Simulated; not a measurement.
TlBr (rocksalt), relaxed with r2SCAN: space group Fm-3m (No. 225), cubic; conventional cell a = 6.681 Å, 37.28 Å³ an atom. Tl is surrounded by 6 Br at 3.34 Å; Br is surrounded by 6 Tl at 3.34 Å. It was then strained (epitaxial in the xy plane), atoms relaxed again within the symmetry left. Unstrained, HSE06 gives 2.863 eV (L, 4×4×4 mesh), and the band edges keep their places in every row. The normal direction was relaxed to zero stress. Stress is positive in compression. No spin polarisation. The prototype was imposed, so other structures may be more stable.

Axes as in this cell:
```
Tl Br
1.0
     0.00000    3.34072    3.34072
     3.34072    0.00000    3.34072
     3.34072    3.34072    0.00000
Tl Br
1 1
Direct
  0.00000 0.00000 0.00000
  0.50000 0.50000 0.50000
```

```
strain (%)        ε  ΔE_g, HSE06 (eV)  Δσ_xx, r2SCAN (GPa)
     -3.67  -0.0367            -0.302                +2.39
     +0.82  +0.0082            +0.055                -0.38
     +1.25  +0.0125            +0.081                -0.56
```

Problem. Fit ΔE_g = a x + b x² to these rows by least squares, with x = ε.

Solution. The normal equations take Σx² = 1.570e-03, Σx³ = -4.693e-05, Σx⁴ = 1.843e-06, ΣxΔE = 1.255e-02 and Σx²ΔE = -3.904e-04, and give a = +6.94 eV, b = -35.1 eV; the largest residual is 0.000 eV.

Problem. Fit the change of σ_xx in the same way.

Solution. Δσ_xx = -49.9 x + (414) x² GPa. The slope, 50 GPa, is the biaxial modulus of the film.

Problem. Predict the withheld row at -3.07 % (x = -0.0307).

Solution. ΔE_g ≈ +6.94 × (-0.0307) + (-35.1) × (-0.0307)² = -0.246 eV, and Δσ_xx ≈ +1.92 GPa. The runs give -0.245 eV and +1.91 GPa, off by +0.001 eV and -0.01 GPa.

Spin-orbit coupling is left out; in compounds of Pb, Bi, Tl or Hg it can lower a gap by up to about 1 eV, split its edges or invert the bands.

The meshes of the hybrids are coarse, so their gaps aren't converged to the digits shown.

Cost: 14 timed runs behind this (inputs of 2 atoms) took 1.5 to 65 s of wall time each (median 7.3 s), on 2 to 4 threads of Arm Neoverse N1 or Arm Neoverse V1 (where recorded). Among them: r2SCAN single point (5 runs), 1.9 to 5.2 s each on 2 to 4 threads; r2SCAN relaxation, 6.9 s on 2 threads; HSE06 single point (5 runs), 13 to 65 s each on 2 to 4 threads. The times give a sense of scale, and aren't a controlled comparison. Some hosts were shared with other jobs. The program was a development build.
